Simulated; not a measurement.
Theory: DFT PBE, scalar-relativistic, plane waves, PAW. All cells share a 420 eV cutoff and Γ-centred k meshes spaced at most about 0.3 Å⁻¹ (about 0.25 or finer for metals, 2π included). No spin polarisation in the final relaxations.

These are static total energies at zero pressure.

Two relaxed structures of Cd₃TeS₂:

A.

```xyz
6
Lattice="3.4601 0.0000 0.0000 0.0000 3.4601 0.0000 0.0000 0.0000 11.2223" Properties=species:S:1:pos:R:3 pbc="T T T"
Cd    0.0000    0.0000    0.0000
Cd    0.0000    0.0000    8.0243
Cd    0.0000    0.0000    3.1980
Te    1.7301    1.7301    5.6112
S     1.7301    1.7301    9.4551
S     1.7301    1.7301    1.7673
```

B.

```xyz
6
Lattice="4.0095 0.0000 0.0000 -2.0048 3.4723 0.0000 0.0000 0.0000 10.0340" Properties=species:S:1:pos:R:3 pbc="T T T"
Cd    2.0048    1.1574    1.9391
Cd    0.0000    2.3149    8.0949
Cd    0.0000    0.0000    5.0170
Te    0.0000    0.0000    0.0000
S     2.0048    1.1574    6.5707
S     0.0000    2.3149    3.4633
```

**Question.** Which would you expect to be lower, and how large is the difference?

**Answer.** B is lower, by 0.39 eV/atom. A has Te and S ordered on caesium chloride sites, space group P4/mmm (No. 123), 22.4 Å³/atom and no gap on its mesh; B has Te and S ordered on rock salt sites, space group P-3m1 (No. 164), 23.3 Å³/atom and no gap. Counting S or Te atoms around Cd (for each partner element, those within 1.25 times its shortest distance or 1.15 times the sum of covalent radii, where it is the nearest in units of that sum or under 1.3; the shortest distance is added where it exceeds 1.18 times the sum of covalent radii; a slash parts the counts of unlike sites), A has Cd 8/8 from 3.0 Å and B has Cd 6. The lower one is the more open, so pressure narrows the difference. Both come from invented guesses.

Spin–orbit coupling, which can matter for Te, is left out. Cells relaxed within their symmetry can be saddle points.

Of two of the runs behind this (PBE cell relaxation; inputs of 6 atoms), the shorter needed 4.5 min of wall time and the longer 8.2 min, on one thread of AMD EPYC (Zen 3). Launch command: `dft run input.yaml --threads 1 --pin off --max-ram 2560MiB --backend cpu --events-out ev --progress --plain --runs-dir out`. The hosts were shared with other jobs. The program was a development build.
